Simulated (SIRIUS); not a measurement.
# CuO (P-6m2) in SIRIUS: a series of runs

One crystal, CuO, is run at these levels: BLYP; tasks: equation of state.

All numbers are computed with SIRIUS 7.12.0; they aren't measurements. Logs are shortened: lines on timing, memory, paths and dates and some standing lists are left out, and cuts for length are marked. The log counts tension as positive stress, the text compression.

### 1 The crystal as given

The structure is hexagonal, space group P-6m2 (No. 187). Conventional cell: a = 2.836 Å, b = 2.836 Å, c = 2.768 Å, α = 90.00°, β = 90.00°, γ = 120.00°. Cu (site symmetry -6m2) has 6 O at 2.14 Å as nearest neighbours. Around O (site symmetry -6m2) lie 6 Cu at 2.14 Å.

Measurements of this composition are mostly on another form, of space group No. 15.

### 2 Equation of state, BLYP, 9.06 Å³/atom (volume scaled by 0.94)

File sirius.json:

```json
{
  "control": {
    "processing_unit": "cpu",
    "std_evp_solver_name": "lapack",
    "gen_evp_solver_name": "lapack",
    "verbosity": 2,
    "print_forces": false,
    "ortho_rf": true,
    "use_second_variation": true,
    "rmt_max": 3.0,
    "num_bands_to_print": 22,
    "save_wf": true
  },
  "parameters": {
    "electronic_structure_method": "full_potential_lapwlo",
    "xc_functionals": ["XC_GGA_X_B88", "XC_GGA_C_LYP"],
    "core_relativity": "dirac",
    "valence_relativity": "iora",
    "num_fv_states": 22,
    "smearing": "fermi_dirac",
    "smearing_width": 0.0018374661,
    "pw_cutoff": 24,
    "gk_cutoff": 4.62,
    "lmax_apw": 12,
    "lmax_rho": 8,
    "lmax_pot": 8,
    "num_mag_dims": 0,
    "auto_rmt": 0,
    "ngridk": [6, 6, 5],
    "shiftk": [0, 0, 0],
    "num_dft_iter": 80,
    "energy_tol": 1e-07,
    "density_tol": 1e-05,
    "use_symmetry": true
  },
  "settings": {"tol_ne": 1e-10},
  "iterative_solver": {"type": "exact"},
  "mixer": {"type": "anderson", "beta": 0.5, "max_history": 8},
  "unit_cell": {
    "lattice_vectors": [[5.2504616986, 0.0, 0.0], [-2.62523084, 4.547033215, 0.0], [0.0, 0.0, 5.1241904805]],
    "atom_types": ["Cu", "O"],
    "atom_files": {"Cu": "Cu.json", "O": "O.json"},
    "atoms": {"Cu": [[0.0, 0.0, 0.0]], "O": [[0.6666666667, 0.3333333333, 0.5]]}
  }
}
```

File Cu.json:

```json
{
  "name": "copper",
  "symbol": "Cu",
  "number": 29,
  "mass": 63.546,
  "rmin": 1e-06,
  "rmt": 2.34,
  "nrmt": 800,
  "rinf": 15.61,
  "core": "1s2s2p",
  "valence": [
    {"basis": [{"enu": 0.05, "dme": 0, "n": 0, "auto": 0}, {"enu": 0.05, "dme": 1, "n": 0, "auto": 0}]},
    {"l": 0, "n": 1, "basis": [{"enu": 0.15, "dme": 0, "n": 0, "auto": 0}]},
    {"l": 1, "n": 2, "basis": [{"enu": 0.15, "dme": 0, "n": 0, "auto": 0}]},
    {"l": 2, "n": 3, "basis": [{"enu": 0.15, "dme": 0, "n": 0, "auto": 0}]},
    {"l": 3, "n": 4, "basis": [{"enu": 0.15, "dme": 0, "n": 0, "auto": 0}]}
  ],
  "lo": [
    {"l": 0, "basis": [{"enu": 0.15, "dme": 0, "n": 0, "auto": 0}, {"enu": 0.15, "dme": 1, "n": 0, "auto": 0}]},
    {
      "l": 0,
      "basis": [{"enu": -3.8559, "dme": 0, "n": 3, "auto": 1}, {"enu": -3.8559, "dme": 1, "n": 3, "auto": 1}]
    },
    {
      "l": 0,
      "basis": [{"enu": -3.8559, "dme": 1, "n": 3, "auto": 1}, {"enu": 0.15, "dme": 0, "n": 0, "auto": 0}]
    },
    {"l": 0, "basis": [{"enu": 0.15, "dme": 0, "n": 0, "auto": 0}, {"enu": 3.0721, "dme": 0, "n": 0, "auto": 0}]},
    {"l": 1, "basis": [{"enu": 0.15, "dme": 0, "n": 0, "auto": 0}, {"enu": 0.15, "dme": 1, "n": 0, "auto": 0}]},
    {
      "l": 1,
      "basis": [{"enu": -2.3153, "dme": 0, "n": 3, "auto": 1}, {"enu": -2.3153, "dme": 1, "n": 3, "auto": 1}]
    },
    {
      "l": 1,
      "basis": [{"enu": -2.3153, "dme": 1, "n": 3, "auto": 1}, {"enu": 0.15, "dme": 0, "n": 0, "auto": 0}]
    },
    {"l": 1, "basis": [{"enu": 0.15, "dme": 0, "n": 0, "auto": 0}, {"enu": 3.5104, "dme": 0, "n": 0, "auto": 0}]},
    {"l": 2, "basis": [{"enu": 0.15, "dme": 0, "n": 0, "auto": 0}, {"enu": 0.15, "dme": 1, "n": 0, "auto": 0}]},
    {"l": 2, "basis": [{"enu": 0.15, "dme": 1, "n": 0, "auto": 0}, {"enu": 0.15, "dme": 2, "n": 0, "auto": 0}]},
    {"l": 2, "basis": [{"enu": 0.15, "dme": 0, "n": 0, "auto": 0}, {"enu": 2.999, "dme": 0, "n": 0, "auto": 0}]},
    {"l": 3, "basis": [{"enu": 0.15, "dme": 0, "n": 0, "auto": 0}, {"enu": 0.15, "dme": 1, "n": 0, "auto": 0}]},
    {"l": 3, "basis": [{"enu": 0.15, "dme": 0, "n": 0, "auto": 0}, {"enu": 3.3277, "dme": 0, "n": 0, "auto": 0}]}
  ],
  "free_atom": [... radial grid and density of the free atom, the start of the SCF ...]
}
```

File O.json:

```json
{
  "name": "oxygen",
  "symbol": "O",
  "number": 8,
  "mass": 15.9994,
  "rmin": 1e-06,
  "rmt": 1.56,
  "nrmt": 800,
  "rinf": 11.55,
  "core": "1s",
  "valence": [
    {"basis": [{"enu": 0.05, "dme": 0, "n": 0, "auto": 0}, {"enu": 0.05, "dme": 1, "n": 0, "auto": 0}]},
    {"l": 0, "n": 1, "basis": [{"enu": -0.0671, "dme": 0, "n": 0, "auto": 0}]},
    {"l": 1, "n": 2, "basis": [{"enu": 0.15, "dme": 0, "n": 0, "auto": 0}]},
    {"l": 2, "n": 3, "basis": [{"enu": 0.15, "dme": 0, "n": 0, "auto": 0}]},
    {"l": 3, "n": 4, "basis": [{"enu": 0.15, "dme": 0, "n": 0, "auto": 0}]}
  ],
  "lo": [
    {
      "l": 0,
      "basis": [{"enu": -0.0671, "dme": 0, "n": 0, "auto": 0}, {"enu": -0.0671, "dme": 1, "n": 0, "auto": 0}]
    },
    {
      "l": 0,
      "basis": [{"enu": -0.0671, "dme": 1, "n": 0, "auto": 0}, {"enu": -0.0671, "dme": 2, "n": 0, "auto": 0}]
    },
    {
      "l": 0,
      "basis": [{"enu": -0.0671, "dme": 0, "n": 0, "auto": 0}, {"enu": 4.8638, "dme": 0, "n": 0, "auto": 0}]
    },
    {"l": 1, "basis": [{"enu": 0.15, "dme": 0, "n": 0, "auto": 0}, {"enu": 0.15, "dme": 1, "n": 0, "auto": 0}]},
    {"l": 1, "basis": [{"enu": 0.15, "dme": 1, "n": 0, "auto": 0}, {"enu": 0.15, "dme": 2, "n": 0, "auto": 0}]},
    {"l": 1, "basis": [{"enu": 0.15, "dme": 0, "n": 0, "auto": 0}, {"enu": 5.8206, "dme": 0, "n": 0, "auto": 0}]},
    {"l": 2, "basis": [{"enu": 0.15, "dme": 0, "n": 0, "auto": 0}, {"enu": 0.15, "dme": 1, "n": 0, "auto": 0}]},
    {"l": 2, "basis": [{"enu": 0.15, "dme": 1, "n": 0, "auto": 0}, {"enu": 0.15, "dme": 2, "n": 0, "auto": 0}]},
    {"l": 2, "basis": [{"enu": 0.15, "dme": 0, "n": 0, "auto": 0}, {"enu": 6.5603, "dme": 0, "n": 0, "auto": 0}]},
    {"l": 3, "basis": [{"enu": 0.15, "dme": 0, "n": 0, "auto": 0}, {"enu": 0.15, "dme": 1, "n": 0, "auto": 0}]}
  ],
  "free_atom": [... radial grid and density of the free atom, the start of the SCF ...]
}
```

File sirius_start.json:

```json
{
  "control": {
    "processing_unit": "cpu",
    "std_evp_solver_name": "lapack",
    "gen_evp_solver_name": "lapack",
    "verbosity": 1,
    "print_forces": false,
    "ortho_rf": true,
    "use_second_variation": true,
    "rmt_max": 3.0,
    "num_bands_to_print": 22,
    "save_wf": false
  },
  "parameters": {
    "electronic_structure_method": "full_potential_lapwlo",
    "xc_functionals": ["XC_LDA_X", "XC_LDA_C_PW"],
    "core_relativity": "dirac",
    "valence_relativity": "iora",
    "num_fv_states": 22,
    "smearing": "fermi_dirac",
    "smearing_width": 0.0055123983,
    "pw_cutoff": 24,
    "gk_cutoff": 3.69,
    "lmax_apw": 12,
    "lmax_rho": 8,
    "lmax_pot": 8,
    "num_mag_dims": 0,
    "auto_rmt": 0,
    "ngridk": [2, 2, 2],
    "shiftk": [0, 0, 0],
    "num_dft_iter": 30,
    "energy_tol": 0.01,
    "density_tol": 0.05,
    "use_symmetry": true
  },
  "settings": {"tol_ne": 1e-10},
  "iterative_solver": {"type": "exact"},
  "mixer": {"type": "anderson", "beta": 0.5, "max_history": 8},
  "unit_cell": {
    "lattice_vectors": [[5.2504616986, 0.0, 0.0], [-2.62523084, 4.547033215, 0.0], [0.0, 0.0, 5.1241904805]],
    "atom_types": ["Cu", "O"],
    "atom_files": {"Cu": "Cu.json", "O": "O.json"},
    "atoms": {"Cu": [[0.0, 0.0, 0.0]], "O": [[0.6666666667, 0.3333333333, 0.5]]}
  }
}
```

Potentials or basis: all-electron FP-LAPW, apw+lo standard.

The run is started by

```bash
$ OMP_NUM_THREADS=2 sirius.scf --input=sirius_start.json --output=start.json
$ OMP_NUM_THREADS=2 sirius.scf --input=sirius.json --output=output.json --task=1
```

Log:

```text
[info] SIRIUS version : 7.12.0
[info] number of MPI ranks           : 1
[... 5 lines left out ...]
[fft]   grid size                             : 45 45 45   total : 91125
[fft]   grid limits                           : -22 22   -22 22   -22 22
[fft]   number of G-vectors within the cutoff : 28449
[fft]   number of G-shells                    : 1457
[fft] FFT context for coarse grid
[fft] =====================================
[fft]   plane wave cutoff                     : 9.24
[fft]   grid size                             : 18 18 18   total : 5832
[fft]   grid limits                           : -8 9   -8 9   -8 9
[fft]   number of G-vectors within the cutoff : 1653
[fft]   number of G-shells                    : 113
[unit cell] lattice vectors
[unit cell]   a1 :       5.2504616986      0.0000000000      0.0000000000
[unit cell]   a2 :      -2.6252308400      4.5470332150      0.0000000000
[unit cell]   a3 :       0.0000000000      0.0000000000      5.1241904805
[unit cell] reciprocal lattice vectors
[unit cell]   b1 :       1.1966919612      0.6909104231     -0.0000000000
[unit cell]   b2 :       0.0000000000      1.3818208511      0.0000000000
[unit cell]   b3 :       0.0000000000     -0.0000000000      1.2261810585
[unit cell] unit cell volume :       122.33504517 [a.u.^3]
[unit cell] 1/sqrt(omega)    :         0.09041168
[unit cell] MT volume        :        69.57295692 (56.87%)
[unit cell] IT volume        :        52.76208824 (43.13%)
[unit cell] number of atom types : 2
[unit cell] type id : 0 symbol : Cu mt_radius :   2.340000 num_atoms : 1
[... 8 lines left out ...]
[unit cell] ---------------------------------------------
[unit cell]      0       0.000000    0.000000    0.000000
[unit cell]      1       2.625231    1.515678    2.562095
[unit cell] class id : 0 atom id : 0
[unit cell] class id : 1 atom id : 1
[... 316 lines left out ...]
[diagonalize] ik:    1   -3.874823   -2.317454   -2.309323   -2.309111   -0.463181    0.068650    0.108935    0.119077    0.121660    0.173480    0.206877    0.207807    0.229949    0.359436    0.768583    0.839869    0.891880    0.944608    1.139412    1.255336    1.280944    1.404415
[diagonalize] ik:    2   -3.874774   -2.317393   -2.309891   -2.309257   -0.438048    0.006951    0.096231    0.123946    0.127551    0.171159    0.191271    0.207992    0.243194    0.435052    0.650220    0.846067    0.905714    0.918521    1.134527    1.286634    1.314938    1.380571
[diagonalize] ik:    3   -3.874749   -2.317362   -2.310175   -2.309330   -0.423610   -0.022738    0.088412    0.125314    0.133696    0.170005    0.192847    0.195417    0.257715    0.481719    0.589362    0.835293    0.904976    0.910469    1.167245    1.233724    1.368044    1.419522
[diagonalize] ik:    4   -3.874786   -2.317408   -2.309696   -2.309274   -0.444845    0.028480    0.101485    0.107514    0.133041    0.170022    0.189458    0.211761    0.236212    0.422770    0.690109    0.814087    0.924977    0.927332    1.159924    1.217057    1.265140    1.458294
[diagonalize] ...
[diagonalize] ik:   16   -3.874709   -2.318328   -2.309798   -2.309177   -0.413450    0.005558    0.053233    0.088128    0.149592    0.177575    0.184988    0.208072    0.258192    0.482900    0.659062    0.746535    0.837823    0.858710    1.135016    1.225870    1.470189    1.518452
[diagonalize] ik:   17   -3.874684   -2.318290   -2.310076   -2.309249   -0.404164    0.012684    0.035305    0.079928    0.163208    0.182297    0.186601    0.209530    0.261937    0.454196    0.638556    0.738075    0.802215    0.845291    1.130657    1.296746    1.477923    1.583611
[diagonalize] ik:   18   -3.874721   -2.318347   -2.309607   -2.309193   -0.417859   -0.001109    0.064427    0.093751    0.145441    0.175528    0.188298    0.202110    0.255791    0.494185    0.674915    0.732912    0.855635    0.878351    1.168982    1.244127    1.307584    1.479978
[diagonalize] ik:   19   -3.874684   -2.318290   -2.309937   -2.309389   -0.404287    0.018304    0.033023    0.079991    0.154315    0.182920    0.191542    0.207080    0.259243    0.473405    0.618170    0.726523    0.812309    0.842020    1.220647    1.258141    1.463161    1.532039
[diagonalize] ik:   20   -3.874672   -2.318271   -2.309763   -2.309738   -0.399518    0.022832    0.027086    0.074105    0.157187    0.182421    0.183457    0.227128    0.254779    0.494543    0.540050    0.745298    0.804357    0.843791    1.214799    1.420786    1.454885    1.473059
[generate_core_charge_density] atom class : 0
[generate_core_charge_density]   n,l,k : 1 0 1  energy :        -324.98373249
[generate_core_charge_density]   n,l,k : 2 0 1  energy :         -38.71481192
[generate_core_charge_density]   n,l,k : 2 1 1  energy :         -33.88413028
[generate_core_charge_density]   n,l,k : 2 1 2  energy :         -33.13003653
[generate_core_charge_density] atom class : 1
[generate_core_charge_density]   n,l,k : 1 0 1  energy :         -18.37715744
[find] Total energy                   :   -1730.63449389 (Ha),   -3461.26898778 (Ry)
[find] iteration : 1, RMS (target) : 1.1358e-01 (1.0000e-05) , energy difference (target) : 1.2207e-04 (1.0000e-07)
[find] Total energy                   :   -1730.63250047 (Ha),   -3461.26500094 (Ry)
[find] iteration : 2, RMS (target) : 9.4328e-02 (1.0000e-05) , energy difference (target) : 1.9934e-03 (1.0000e-07)
[find] Total energy                   :   -1730.63523041 (Ha),   -3461.27046082 (Ry)
[... 18 lines left out ...]
[find] valence_eval_sum               :     -20.22191028
[find] core_eval_sum                  :    -964.26767354
[find] kinetic energy                 :    1758.93443771
[find] enuc                           :   -2090.81277955
[find] <rho|V^{XC}>                   :     -99.10576833
[find] <rho|E^{XC}>                   :     -76.59802774
[find] <mag|B^{XC}>                   :       0.00000000
[find] <rho|V^{H}>                    :   -2644.31825322
[find] smearing (-TS)                 :      -0.00051555
[find] SCF correction                 :       0.00018523
[find] Total energy                   :   -1730.63531097 (Ha),   -3461.27062194 (Ry)
[find] Free energy (E-TS)             :   -1730.63582652 (Ha),   -3461.27165304 (Ry)
[find] band gap (eV)                  :       0.00000000
[find] Efermi                         :       0.25267274
[find] iteration : 7, RMS (target) : 7.5044e-06 (1.0000e-05) , energy difference (target) : -6.3256e-08 (1.0000e-07)
[find] converged after 8 SCF iterations!
[find] Charges and magnetic moments
[find] --------------------------------------------------------------------------------
[find] atom      charge    core leakage
[find] --------------------------------------------------------------------------------
[find]    0   28.106130    1.534662e-14
[find]    1    6.994050    1.815895e-07
[find] total core leakage    : 1.81589484e-07
[find] interstitial charge   : 1.899819
[find] total charge          : 36.999999
[find] Energy
[find] --------------------------------------------------------------------------------
[find] valence_eval_sum               :     -20.22191028
[find] core_eval_sum                  :    -964.26767354
[find] kinetic energy                 :    1758.93443771
[find] enuc                           :   -2090.81277955
[find] <rho|V^{XC}>                   :     -99.10576833
[find] <rho|E^{XC}>                   :     -76.59802774
[find] <mag|B^{XC}>                   :       0.00000000
[find] <rho|V^{H}>                    :   -2644.31825322
[find] smearing (-TS)                 :      -0.00051555
[find] SCF correction                 :       0.00018523
[find] Total energy                   :   -1730.63531097 (Ha),   -3461.27062194 (Ry)
[find] Free energy (E-TS)             :   -1730.63582652 (Ha),   -3461.27165304 (Ry)
[find] band gap (eV)                  :       0.00000000
[find] Efermi                         :       0.25267274
```

It took 26 s on 2 threads of Arm Neoverse V2, shared host; peak memory 0.44 GiB.

What came out:

```yaml
Free_energy: -47092.9999 eV
Band_gap_on_the_k_mesh: none (metal or under the smearing width)
All_electrons_inside_the_program's_atomic_spheres: Cu 28.11; O 6.99 (radii Cu 2.34, O 1.56 bohr)
```

Caveat: the k mesh is coarse (spacing up to 0.46 Å⁻¹), so the values aren't converged; an odd number of electrons without spin polarisation forces a metal; a magnetic or distorted state may lie lower; the run has no spin polarisation; semilocal functionals often make such compounds metallic where correlation or magnetic order opens a gap, which also shifts bond lengths.

(Continued in part 2 of 4.)
